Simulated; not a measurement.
Method: DFT PBE, scalar-relativistic, plane waves, PAW. Settings: cutoff 420 eV, Γ-centred meshes spaced at most about 0.3 Å⁻¹, and about 0.25 Å⁻¹ or finer for metals (2π included), Gaussian smearing. No spin polarisation.

These are static total energies at zero pressure.

Task: Order these relaxed structures of Y2Si2F by energy, lowest first, with the energy over the lowest of them.
1.

Space group P-3m1 (No. 164). a = 3.711 Å, b = 3.711 Å, c = 8.083 Å, α = 90.00°, β = 90.00°, γ = 120.00°
| atom | site | symmetry | x | y | z |
| --- | --- | --- | --- | --- | --- |
| Y | 2d | 3m. | 0.3333 | 0.6667 | 0.1923 |
| Si | 2d | 3m. | 0.3333 | 0.6667 | 0.5635 |
| F | 1a | -3m. | 0.0000 | 0.0000 | 0.0000 |

2.

Space group I4/mmm (No. 139). a = 3.573 Å, b = 3.573 Å, c = 15.947 Å, α = 90.00°, β = 90.00°, γ = 90.00°
```csv
atom,site,symmetry,x,y,z
Y,4e,4mm,0.0000,0.0000,0.3903
Si,4d,-4m2,0.0000,0.5000,0.2500
F,2a,4/mmm,0.0000,0.0000,0.0000
```

3.

Space group P6_3/mmc (No. 194). a = 4.113 Å, b = 4.113 Å, c = 16.121 Å, α = 90.00°, β = 90.00°, γ = 120.00°
```csv
atom,site,symmetry,x,y,z
Y,4f,3m.,0.6667,0.3333,0.3528
Si,4f,3m.,0.3333,0.6667,0.4749
F,2a,-3m.,0.0000,0.0000,0.5000
```

4.

Space group P6/mmm (No. 191). a = 4.155 Å, b = 4.155 Å, c = 7.962 Å, α = 90.00°, β = 90.00°, γ = 120.00°
```csv
atom,site,symmetry,x,y,z
Y,2e,6mm,0.0000,0.0000,0.7234
Si,2d,-6m2,0.3333,0.6667,0.5000
F,1a,6/mmm,0.0000,0.0000,0.0000
```

Result: 4 (0 meV/atom), 1 (145 meV/atom), 2 (480 meV/atom), 3 (981 meV/atom). Cell 4 holds Si–Si nets (shortest 2.40 Å); cell 1 holds Si–Si nets (shortest 2.38 Å); cell 2 holds Si–Si nets (shortest 2.53 Å); cell 3 holds Si–Si nets (shortest 2.51 Å). All come from invented guesses.

A magnetic state wasn't ruled out in cells without spin, among them P6/mmm, P-3m1, I4/mmm. Cells relaxed within their symmetry can be saddle points. Some structure types and database cells were kept out of the candidates from the start, so a known form may be missing.
